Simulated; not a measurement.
**Time and memory for ZrO2**

```yaml
crystal:
  lattice:
    - [5.26, 0.0, 0.0]
    - [0.0, 5.068, 0.0]
    - [0.0, 0.0, 4.97546]
  atoms:
    - { symbol: Zr, position: [0.9689835887, 0.7329407347, 0.7535321189] }
    - { symbol: Zr, position: [0.0310164113, 0.2670592653, 0.2535321189] }
    - { symbol: Zr, position: [0.4689835887, 0.2670592653, 0.7535321189] }
    - { symbol: Zr, position: [0.5310164113, 0.7329407347, 0.2535321189] }
    - { symbol: O, position: [0.6314853214, 0.9287070648, 0.8894090368] }
    - { symbol: O, position: [0.3685146786, 0.0712929352, 0.3894090368] }
    - { symbol: O, position: [0.1314853214, 0.0712929352, 0.8894090368] }
    - { symbol: O, position: [0.8685146786, 0.9287070648, 0.3894090368] }
    - { symbol: O, position: [0.7671666832, 0.4609649618, 0.0010588444] }
    - { symbol: O, position: [0.2328333168, 0.5390350382, 0.5010588444] }
    - { symbol: O, position: [0.2671666832, 0.5390350382, 0.0010588444] }
    - { symbol: O, position: [0.7328333168, 0.4609649618, 0.5010588444] }
kpoints:
  mp_grid: { grid: [6, 6, 6] }
scf:
  occupations: { method: fermi_dirac, width: 0.02 }
hamiltonian:
  xc: pbe
  pseudopotentials: { kind: paw }
output:
  forces: true
  stress: true
  populations: true
  efg:
    quadrupole_moments_barn: { Zr: -0.176, O: -0.02558 }
    contact_densities: true
relax:
  f_tol: 0.02
  max_steps: 60
```

```sh
dft run input.yaml --threads 4 --pin off --max-ram 8192MiB --backend cpu --events-out ev --progress --plain --runs-dir out
```

It runs on 4 threads of AMD EPYC 9R45 (Zen 5) (x86_64; 16 cores open to the job, memory cap 8.0 GiB, no GPU), a shared host with a load of 0.2 a core.

Task: Estimate the wall time and the peak memory.

Result: About 15 s of wall time (55 s of CPU time) and 0.89 GiB. The run holds 96 valence electrons in 60 bands, about 2597 plane waves a k-point and 64 irreducible k-points, and took 32 SCF iterations, over 6 ionic steps. Times on a shared host vary by tens of per cent.
